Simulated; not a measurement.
The calculation used DFT PBE, scalar-relativistic, plane waves, PAW. Settings: cutoff 420 eV, Γ-centred meshes spaced at most about 0.3 Å⁻¹, and about 0.25 Å⁻¹ or finer for metals (2π included), Gaussian smearing. No spin polarisation.

Each guess is relaxed in cell and atoms at zero pressure, on a coarse mesh first where it starts far from rest and then on a converged one. The steps can't lower the symmetry of the start, but it can rise. Energies are static (0 K, no zero-point motion).

Two unrelaxed guesses for ZrAl2N3:

A.

```yaml
crystal:
  lattice:
    - [-1.66977, 1.66977, 7.08424]
    - [1.66977, -1.66977, 7.08424]
    - [1.66977, 1.66977, -7.08424]
  atoms:
    - { symbol: Zr, position: [0.00000, 0.00000, 0.00000] }
    - { symbol: Al, position: [0.66667, 0.66667, 0.00000] }
    - { symbol: Al, position: [0.33333, 0.33333, 0.00000] }
    - { symbol: N, position: [0.83333, 0.83333, 0.00000] }
    - { symbol: N, position: [0.50000, 0.50000, 0.00000] }
    - { symbol: N, position: [0.16667, 0.16667, 0.00000] }
```

B.

```yaml
crystal:
  lattice:
    - [3.28064, 0.00000, 0.00000]
    - [-1.64032, 2.84111, 0.00000]
    - [0.00000, 0.00000, 16.95312]
  atoms:
    - { symbol: Zr, position: [0.66667, 0.33333, 0.16667] }
    - { symbol: Zr, position: [0.66667, 0.33333, 0.83333] }
    - { symbol: Al, position: [0.33333, 0.66667, 0.00000] }
    - { symbol: Al, position: [0.33333, 0.66667, 0.33333] }
    - { symbol: Al, position: [0.33333, 0.66667, 0.66667] }
    - { symbol: Al, position: [0.66667, 0.33333, 0.50000] }
    - { symbol: N, position: [0.00000, 0.00000, 0.91667] }
    - { symbol: N, position: [0.00000, 0.00000, 0.25000] }
    - { symbol: N, position: [0.00000, 0.00000, 0.58333] }
    - { symbol: N, position: [0.00000, 0.00000, 0.08333] }
    - { symbol: N, position: [0.00000, 0.00000, 0.41667] }
    - { symbol: N, position: [0.00000, 0.00000, 0.75000] }
```

Task: Do they relax into the same structure? If not, which is lower?

Result: No. A ends lower, by 226 meV/atom. A: I4/mmm at 13.2 Å³/atom → I4/mmm at 10.1 Å³/atom; B: P-6m2 at 13.2 Å³/atom → P-6m2 at 10.1 Å³/atom. Counting N atoms around Al and Zr (those within 1.25 times the shortest such distance or 1.15 times the sum of covalent radii; a plus sign parts nearer from farther groups), the end of A has Zr 6, Al 1+5 and the end of B has Zr 6, Al 6. End of A. Conventional cell: a = 3.072 Å, c = 12.846 Å. Zr is surrounded by 6 N at 2.17–2.26 Å, 4 Zr at 3.07 Å and 8 Al at 3.10 Å; Al is surrounded by 1 N at 1.95 Å, 5 N at 2.17–2.21 Å, 8 Al at 2.96–3.07 Å and 4 Zr at 3.10 Å; around N on a site of symmetry 4mm lie 1 Al at 1.95 Å, 4 Al at 2.17 Å and 1 Zr at 2.26 Å; 1 more site not described. End of B. Conventional cell: a = 2.975 Å, c = 15.821 Å. Zr has 6 N at 2.25–2.26 Å, 6 Zr at 2.98 Å and 6 Al at 3.18–3.19 Å; Al on a site of symmetry -6m2 is surrounded by 6 N at 2.11 Å, 6 Al at 2.98 Å and 6 Zr at 3.18 Å; N on its first site is surrounded by 3 Al at 2.11 Å, 3 Zr at 2.25 Å and 1 N at 2.44 Å; 4 more sites not described.

Ends held by symmetry can be saddle points. Neither end is the lowest form computed: that has Zr and Al ordered on rock salt sites, space group P-3m1 (No. 164) and lies 120 meV/atom below the better end. A magnetic state wasn't ruled out in cells without spin, among them I4/mmm. Some types were kept out of the candidates beforehand, so the set may lack a known form.
